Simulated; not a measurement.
AlCu (rocksalt type), DFT, PBE, all-electron LAPW, scalar-relativistic, on 1 thread of AMD EPYC 7R43 64-Core Processor (Zen 3) (shared host).

Command: `dft run input.yaml --threads 1 --pin off --max-ram 3584MiB --backend cpu --events-out ev --progress --plain --runs-dir out`

```yaml
crystal:
  lattice:
    - [0.0, 2.1516959835, 2.1516959835]
    - [2.1516959835, 0.0, 2.1516959835]
    - [2.1516959835, 2.1516959835, 0.0]
  atoms:
    - { symbol: Cu, position: [0.0, 0.0, 0.0] }
    - { symbol: Al, position: [0.5, 0.5, 0.5] }
kpoints:
  mp_grid: { grid: [15, 15, 15] }
scf:
  occupations: { method: fermi_dirac, width: 0.1 }
hamiltonian:
  xc: pbe
  pseudopotentials: { kind: all_electron, lapw: { basis_error: 0.0005 } }
output:
  forces: true
  stress: true
  eigenvalues: true
relax:
  f_tol: 0.005
  max_steps: 12
  cell: { p_target: 110.0, stress_tol: 0.055 }
```

(1) How large is the problem that the program sets up?

(2) About how long does it take, and how much memory?

Results:

(1) 120 irreducible k-points, 411 plane waves at Γ, 19 bands.

(2) 61 s of wall time for 13 SCF iterations over 2 geometries, with a peak of 0.57 GiB. Times on shared machines scatter by tens of per cent.
